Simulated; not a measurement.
## Trial structures of SnPb3S4: starts and ends

These are results of DFT PBE, scalar-relativistic, plane waves, PAW, not measurements. All cells share a 420 eV cutoff and Γ-centred k meshes spaced at most about 0.3 Å⁻¹ (about 0.25 or finer for metals, 2π included). No spin polarisation in the final relaxations.

Each guess was relaxed in cell and atoms at zero pressure, within the symmetry of its start. Temperature and zero-point effects are left out. Coordination counts S atoms around Pb and Sn (those within 1.25 times the shortest such distance or 1.15 times the sum of covalent radii, 1.27 where that leaves under three; the shortest distance is added where it exceeds 1.18 times the sum of covalent radii). For orderings, «n of Z unlike» gives the unlike atoms among the Z nearest shared sites at the start, averaged over those sites.

```tsv
guess	made from	start group	V start (Å³/atom)	end group	V end (Å³/atom)	coordination at the end	gap on mesh (eV)	E over the lowest end (meV/atom)
1	Sn/Pb on rock salt sites, 6.0 of 12 unlike	Pm-3m	26.9	?	?	?	?	?
2	Sn/Pb on rock salt sites, 4.0 of 12 unlike	P4/mmm	26.9	P4/mmm	26.6	Sn 6 from 2.9 Å, Pb 6 from 3.0 Å	0	0
3	Sn/Pb on rock salt sites, 6.0 of 12 unlike	I4/mmm	26.9	I4/mmm	26.6	Sn 6 from 2.9 Å, Pb 6 from 3.0 Å	0	0
4	Sn/Pb on rock salt sites, 5.0 of 12 unlike	Cmmm	26.9	Cmmm	26.6	Sn 6 from 3.0 Å, Pb 6 from 3.0 Å	0.04	0
```

Guess 1 as it starts:

```
Sn Pb S
1.0
     5.99516    0.00000    0.00000
     0.00000    5.99516    0.00000
     0.00000    0.00000    5.99516
Sn Pb S
1 3 4
Direct
  0.50000 0.50000 0.50000
  0.00000 0.00000 0.50000
  0.50000 0.00000 0.00000
  0.00000 0.50000 0.00000
  0.50000 0.50000 0.00000
  0.00000 0.50000 0.50000
  0.50000 0.00000 0.50000
  0.00000 0.00000 0.00000
```

Problem. Predict the end of this guess and its energy over the lowest end.

Solution. It ends in Sn and Pb ordered on rock salt sites, space group Pm-3m (No. 221), with a = 5.973 Å, 26.6 Å³/atom and no gap; its coordination is Sn 6 from 3.0 Å, Pb 6 from 3.0 Å. It lies 1 meV/atom over the lowest end, within the noise of guess 2 and so the highest of the set. Counting S atoms around Pb and Sn, this end and the lowest (guess 4) both have Sn 6 from 3.0 Å, Pb 6 from 3.0 Å.

```
Sn Pb S
1.0
     5.97322    0.00000    0.00000
     0.00000    5.97322    0.00000
     0.00000    0.00000    5.97322
Sn Pb S
1 3 4
Direct
  0.50000 0.50000 0.50000
  0.00000 0.00000 0.50000
  0.50000 0.00000 0.00000
  0.00000 0.50000 0.00000
  0.50000 0.50000 0.00000
  0.00000 0.50000 0.50000
  0.50000 0.00000 0.50000
  0.00000 0.00000 0.00000
```

The zero of energy is the elements' standard structures at the same level; no fitted shifts are applied. The references include grey tin.

Problem. Is the lowest end bound against the elements?

Solution. Yes: its formation energy is −0.51 eV/atom. Whether it is stable depends on the other phases of the system, which aren't compared here.

These runs have no spin–orbit coupling, which can matter for Pb. The zero gap of P4/mmm, Pm-3m may come from the functional, which often closes small gaps. The reference form of S is held partly by dispersion forces, which this level lacks. Cells relaxed within their symmetry can be saddle points. A lower structure may well exist outside this small set. Some structure types and database cells were kept out of the candidates from the start, so a known form may be missing.

Run times: 4 of the runs behind this (PBE cell relaxation; inputs of 8 atoms) took 14 to 34 s of wall time each, on one thread of AMD EPYC 9R45 (Zen 5). Launch command: `dft run input.yaml --threads 1 --pin off --max-ram 2560MiB --backend cpu --events-out ev --progress --plain --runs-dir out`. The hosts were shared with other jobs. The program was a development build.
